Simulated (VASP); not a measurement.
# MgS in VASP: work function with PBE

Aim: the work function of MgS with PBE.

Program: VASP 6.6.1. These are calculated values, not measurements. Logs are shortened: lines on timing, memory, paths and dates and some standing lists are left out, and cuts for length are marked.

**1. The structure**

The cell holds a slab with vacuum, 10 atoms: a = 3.694 Å, b = 5.223 Å, c = 21.387 Å, α = 90.00°, β = 90.00°, γ = 90.00°.

The cell was built by a generator and needn't be a form met in nature.

**2. Work function, PBE**

Contents of INCAR:

```
SYSTEM = MgS
PREC = Accurate ; ENCUT = 700
EDIFF = 1E-6 ; ISMEAR = 0
SIGMA = 0.03 ; LREAL = .False.
LASPH = .True. ; NELM = 100
ALGO = Normal ; ISIF = 2
LWAVE = .False. ; LCHARG = .True.
LDIPOL = .True. ; IDIPOL = 3
DIPOL = 0.5 0.5 0.500 ; GGA = PE
LVHAR = .True. ; LVACPOTAV = .True.
KPAR = 4
```

Contents of KPOINTS:

```
regular mesh
0
Gamma
  7 5 1
  0 0 0
```

Contents of POSCAR:

```
MgS                                     
1.0
    3.6935015700      0.0000000000      0.0000000000
    0.0000000000      5.2234000000      0.0000000000
    0.0000000000      0.0000000000     21.3870349400
  Mg              S             
     5     5
Direct
     1.0000000000000000    0.0000000000000000    0.3382558167189449
     0.5000000000000000    0.5000000000000000    0.4069064774930230
     0.0000000000000000    0.0000000000000000    0.5000000000000000
     0.5000000000000000    0.5000000000000000    0.5930888225069718
     0.0000000000000000    0.0000000000000000    0.6617441832810549
     1.0000000000000000    0.5000000000000000    0.3249145901358480
     0.5000000000000000    0.0000000000000000    0.4140159767573606
     0.0000000000000000    0.5000000000000000    0.5000000000000000
     0.5000000000000000    0.0000000000000000    0.5859793232426340
     0.0000000000000000    0.5000000000000000    0.6750854098641522
```

Potentials or basis: VASP PAW PBE potentials, release 64 (Mg, S).

Run with:

```console
> cat potpaw_PBE.64/Mg/POTCAR potpaw_PBE.64/S/POTCAR > POTCAR
> mpirun -np 4 vasp_std > vasp.out
```

OUTCAR:

```text
SYSTEM = MgS
   PREC = Accurate
   ENCUT = 700
   EDIFF = 1E-6
   ISMEAR = 0
   LREAL = .False.
   LASPH = .True.
   NELM = 100
   ISIF = 2
   GGA = PE

 ion  position               nearest neighbor table
   1  0.000  0.000  0.338-   7 2.46   7 2.46   6 2.63   6 2.63   3 3.46   2 3.52   2 3.52   2 3.52
                             2 3.52
   2  0.500  0.500  0.407-   6 2.55   6 2.55   7 2.62   7 2.62   8 2.72   8 2.72   1 3.52   1 3.52
                             1 3.52   1 3.52
   3  0.000  0.000  0.500-   9 2.61   9 2.61   7 2.61   7 2.61   8 2.61   8 2.61   1 3.46   5 3.46

   4  0.500  0.500  0.593-  10 2.55  10 2.55   9 2.62   9 2.62   8 2.72   8 2.72   5 3.52   5 3.52
                             5 3.52   5 3.52
   5  0.000  0.000  0.662-   9 2.46   9 2.46  10 2.63  10 2.63   3 3.46   4 3.52   4 3.52   4 3.52
                             4 3.52
   6  0.000  0.500  0.325-   2 2.55   2 2.55   1 2.63   1 2.63
   7  0.500  0.000  0.414-   1 2.46   1 2.46   3 2.61   3 2.61   2 2.62   2 2.62
   8  0.000  0.500  0.500-   3 2.61   3 2.61   4 2.72   4 2.72   2 2.72   2 2.72
   9  0.500  0.000  0.586-   5 2.46   5 2.46   3 2.61   3 2.61   4 2.62   4 2.62
  10  0.000  0.500  0.675-   4 2.55   4 2.55   5 2.63   5 2.63

  LATTYP: Found a simple orthorhombic cell.
 ALAT       =     3.6935015700
 B/A-ratio  =     1.4142135589
 C/A-ratio  =     5.7904496681

  Lattice vectors:

 A1 = (   3.6935015700,   0.0000000000,   0.0000000000)
 A2 = (   0.0000000000,   5.2234000000,   0.0000000000)
 A3 = (   0.0000000000,   0.0000000000,  21.3870349400)

Analysis of symmetry for initial positions (statically):
=====================================================================
 Subroutine PRICEL returns:
 Original cell was already a primitive cell.

 Routine SETGRP: Setting up the symmetry group for a
 simple orthorhombic supercell.

 Subroutine GETGRP returns: Found  8 space group operations
 (whereof  8 operations were pure point group operations)
 out of a pool of  8 trial point group operations.

The static configuration has the point symmetry D_2h.

Analysis of symmetry for dynamics (positions and initial velocities):
=====================================================================
 Subroutine PRICEL returns:
 Original cell was already a primitive cell.

 Routine SETGRP: Setting up the symmetry group for a
 simple orthorhombic supercell.

 Subroutine GETGRP returns: Found  8 space group operations
 (whereof  8 operations were pure point group operations)
 out of a pool of  8 trial point group operations.

The dynamic configuration has the point symmetry D_2h.

 Subroutine INISYM returns: Found  8 space group operations
 (whereof  8 operations are pure point group operations),
 and found     1 'primitive' translations

----------------------------------------------------------------------------------------

                                     Primitive cell

  volume of cell :     412.6123

  direct lattice vectors                    reciprocal lattice vectors
     3.693501570  0.000000000  0.000000000     0.270745790  0.000000000  0.000000000
     0.000000000  5.223400000  0.000000000     0.000000000  0.191446184  0.000000000
     0.000000000  0.000000000 21.387034940     0.000000000  0.000000000  0.046757300

  length of vectors
     3.693501570  5.223400000 21.387034940     0.270745790  0.191446184  0.046757300

  position of ions in fractional coordinates (direct lattice)
     0.000000000  0.000000000  0.338255817
     0.500000000  0.500000000  0.406906477
     0.000000000  0.000000000  0.500000000
     0.500000000  0.500000000  0.593088823
     0.000000000  0.000000000  0.661744183
     0.000000000  0.500000000  0.324914590
     0.500000000  0.000000000  0.414015977
     0.000000000  0.500000000  0.500000000
     0.500000000  0.000000000  0.585979323
     0.000000000  0.500000000  0.675085410

  ion indices of the primitive-cell ions
   primitive index   ion index
                 1           1
                 2           2
                 3           3
                 4           4
                 5           5
                 6           6
                 7           7
                 8           8
                 9           9
                10          10

----------------------------------------------------------------------------------------

 KPOINTS: regular mesh

Automatic generation of k-mesh.
 Grid dimensions read from file:
 generate k-points for:    7    5    1

 Generating k-lattice:

  Cartesian coordinates                     Fractional coordinates (reciprocal lattice)
     0.038677970  0.000000000  0.000000000     0.142857143  0.000000000  0.000000000
     0.000000000  0.038289237  0.000000000     0.000000000  0.200000000  0.000000000
     0.000000000  0.000000000  0.046757300     0.000000000  0.000000000  1.000000000

  Length of vectors
     0.038677970  0.038289237  0.046757300

  Shift w.r.t. Gamma in fractional coordinates (k-lattice)
     0.000000000  0.000000000  0.000000000

 Subroutine IBZKPT returns following result:
 ===========================================

 Found     12 irreducible k-points:

 Following reciprocal coordinates:
            Coordinates               Weight
  0.000000  0.000000  0.000000      1.000000
  0.142857  0.000000  0.000000      2.000000
  0.285714  0.000000  0.000000      2.000000
  0.428571  0.000000  0.000000      2.000000
  0.000000  0.200000  0.000000      2.000000
  0.142857  0.200000  0.000000      4.000000
  0.285714  0.200000  0.000000      4.000000
  0.428571  0.200000  0.000000      4.000000
  0.000000  0.400000  0.000000      2.000000
  0.142857  0.400000  0.000000      4.000000
  0.285714  0.400000  0.000000      4.000000
  0.428571  0.400000  0.000000      4.000000
   k-points           NKPTS =     12   k-points in BZ     NKDIM =     12   number of bands    NBANDS=     26
   number of dos      NEDOS =    301   number of ions     NIONS =     10
   total plane-waves  NPLWV = 294912
   dimension x,y,z NGX =    32 NGY =   48 NGZ =  192
   dimension x,y,z NGXF=    64 NGYF=   96 NGZF=  384
   ions per type =               5   5
   NGX,Y,Z   is equivalent  to a cutoff of  14.40, 15.28, 14.92 a.u.
   NGXF,Y,Z  is equivalent  to a cutoff of  28.81, 30.55, 29.85 a.u.
 SYSTEM =  MgS
   PREC   = accura    normal or accurate (medium, high low for compatibility)
   ISTART =      0    job   : 0-new  1-cont  2-samecut
   ICHARG =      2    charge: 1-file 2-atom 10-const
   ISPIN  =      1    spin polarized calculation?
   LNONCOLLINEAR =      F non collinear calculations
   LSORBIT =      F    spin-orbit coupling
   LASPH  =      T    aspherical Exc in radial PAW
   ENCUT  =  700.0 eV  51.45 Ry    7.17 a.u.   7.97 11.27 46.14*2*pi/ulx,y,z
   NELM   =    100;   NELMIN=  2; NELMDL= -5     # of ELM steps
   EDIFF  = 0.1E-05   stopping-criterion for ELM
[... 8 lines left out ...]
   TEBEG  =    0.0;   TEEND  =   0.0 temperature during run
   PSTRESS=    0.0 pullay stress
   NELECT =      40.0000    total number of electrons
   NUPDOWN=      -1.0000    fix difference up-down
   EMIN   =  10.00;   EMAX   =-10.00  energy-range for DOS
   EFERMI =   0.00;   METHOD = LEGACY
   ISMEAR =     0;   SIGMA  =   0.03  broadening in eV -4-tet -1-fermi 0-gaus
   EFERMI_NEDOS =   21; number of points for ismear=-14 and -15
   IALGO  =     38    algorithm
   IMIX   =      4    mixing-type and parameters
     AMIX     =   0.40;   BMIX     =  1.00
     AMIX_MAG =   1.60;   BMIX_MAG =  1.00
  volume/ion in A,a.u.               =      41.26       278.44
  Fermi-wavevector in a.u.,A,eV,Ry     =   0.752051  1.421171  7.695198  0.565581
  Thomas-Fermi vector in A             =   1.849173
   LORBIT       =      0    0 simple, 1 ext, 2 COOP (PROOUT), +10 PAW based schemes
   GGA     = PE    functional components
   LHFCALC =     F    Hartree Fock is set to
   AEXX    =    0.0000 exact exchange contribution
   IVDW    =     0    specifies the selected vdW correction
   LEPSILON=     F    determine dielectric tensor
   LRPA    =     F    only Hartree local field effects (RPA)
 non-spin polarized calculation
 Gauss-broadening in eV      SIGMA  =   0.03
  energy-cutoff  :      700.00
  volume of cell :      412.61
 maximum number of plane-waves:     17420
 NGX is ok and might be reduce to    32
   NGX = 15   NGY = 23   NGZ = 93

 number of electron      40.0000003 magnetization

 dipolmoment           0.000000      0.000000      0.000884 electrons x Angstroem

 Free energy of the ion-electron system (eV)
  ---------------------------------------------------
  ext. energy  EPLUGINS =         0.00000000
  ---------------------------------------------------
  free energy    TOTEN  =       -40.26416591 eV

  energy without entropy =      -40.26416591  energy(sigma->0) =      -40.26416591

 E-fermi :  -0.8218     XC(G=0):  -4.8720

 val. band max:       -0.9937695229   @ k =   0.0000   0.0000   0.0000
 cond. band min:       0.4251566314   @ k =   0.0000   0.0000   0.0000
 fundamental gap:      1.4189261543
 Fermi energy:        -0.8218010553

 k-point     1 :       0.0000    0.0000    0.0000
  band No.  band energies     occupation
      1     -14.1300      2.00000
      2     -13.7249      2.00000
      3     -12.4227      2.00000
      4     -12.0973      2.00000
      5     -12.0632      2.00000
      6      -5.4583      2.00000
[... 18 lines left out ...]
     25       3.1052      0.00000
     26       3.5546      0.00000

 k-point     2 :       0.1429    0.0000    0.0000
  band No.  band energies     occupation
      1     -14.0166      2.00000
      2     -13.6330      2.00000
      3     -12.3790      2.00000
      4     -12.0473      2.00000
      5     -12.0175      2.00000
      6      -5.3017      2.00000
[... 18 lines left out ...]
     25       3.7418      0.00000
[... 260 lines left out ...]
     25       4.1830      0.00000
     26       4.2541      0.00000

 k-point    12 :       0.4286    0.4000    0.0000
  band No.  band energies     occupation
      1     -13.3407      2.00000
      2     -13.1434      2.00000
      3     -12.2967      2.00000
      4     -11.8112      2.00000
      5     -11.7571      2.00000
      6      -6.3216      2.00000
[... 18 lines left out ...]
     25       3.4535      0.00000
     26       3.9039      0.00000

------------------------ aborting loop because EDIFF is reached ----------------------------------------

  FORCE on cell =-STRESS in cart. coord.  units (eV):
  Direction    XX          YY          ZZ          XY          YZ          ZX
  --------------------------------------------------------------------------------------
  -------------------------------------------------------------------------------------
  Total        3.9043717     -8.4173486     -0.1330527     -0.0000000      0.0000000      0.0000000
  in kB       15.1607114    -32.6846429     -0.5166450     -0.0000000      0.0000000      0.0000000
  external PRESSURE =      -6.0135255 kB  Pullay stress =       0.0000000 kB

 VOLUME and BASIS-vectors are now :
 -----------------------------------------------------------------------------
  energy-cutoff  :      700.00
  volume of cell :      412.61
      direct lattice vectors                 reciprocal lattice vectors
     3.693501570  0.000000000  0.000000000     0.270745790  0.000000000  0.000000000
     0.000000000  5.223400000  0.000000000     0.000000000  0.191446184  0.000000000
     0.000000000  0.000000000 21.387034940     0.000000000  0.000000000  0.046757300

 POSITION                                       TOTAL-FORCE (eV/Angst)
 -----------------------------------------------------------------------------------
      0.00000      0.00000      7.23429         0.000000      0.000000      0.002459
      1.84675      2.61170      8.70252         0.000000      0.000000      0.008161
      0.00000      0.00000     10.69352         0.000000      0.000000      0.000000
      1.84675      2.61170     12.68441         0.000000      0.000000     -0.008161
      0.00000      0.00000     14.15275         0.000000      0.000000     -0.002459
      0.00000      2.61170      6.94896        -0.000000      0.000000      0.010339
      1.84675      0.00000      8.85457         0.000000      0.000000     -0.000644
      0.00000      2.61170     10.69352         0.000000      0.000000      0.000000
      1.84675      0.00000     12.53236         0.000000     -0.000000      0.000644
      0.00000      2.61170     14.43808         0.000000     -0.000000     -0.010339
 -----------------------------------------------------------------------------------
    total drift:                                0.000000     -0.000000      0.091230

  FREE ENERGIE OF THE ION-ELECTRON SYSTEM (eV)
  ---------------------------------------------------
  free  energy   TOTEN  =       -40.2641659069 eV

  energy  without entropy=      -40.2641659069  energy(sigma->0) =      -40.26416591

 vacuum level on the upper side and lower side of the slab         3.993         3.985
```

Run time: 97 s. Hardware: 4 MPI ranks of Intel Xeon Platinum 8488C (Sapphire Rapids), shared host; peak memory 0.68 GiB.

Results:

| Item | Value |
| --- | --- |
| Free energy | -40.2642 eV |
| Largest force | 0.010 eV/Å |
| Band gap on the k mesh | 1.42 eV, direct |
| Ionisation potential of the upper face | 4.99 eV |

Forces on the atoms (eV/Å):
```
Mg   0.000  0.000  0.002
Mg   0.000  0.000  0.008
Mg   0.000  0.000  0.000
Mg   0.000  0.000 -0.008
Mg   0.000  0.000 -0.002
S    0.000  0.000  0.010
S    0.000  0.000 -0.001
S    0.000  0.000  0.000
S    0.000  0.000  0.001
S    0.000  0.000 -0.010
```

Levels at points of the mesh, in eV from the valence-band top:
```csv
k point,band 16,band 17,band 18,band 19,band 20,band 21,band 22,band 23,band 24,band 25
"(0.00, 0.00, 0.00)",-0.91,-0.82,-0.46,-0.01,0.00,1.42,2.07,3.04,4.08,4.10
```
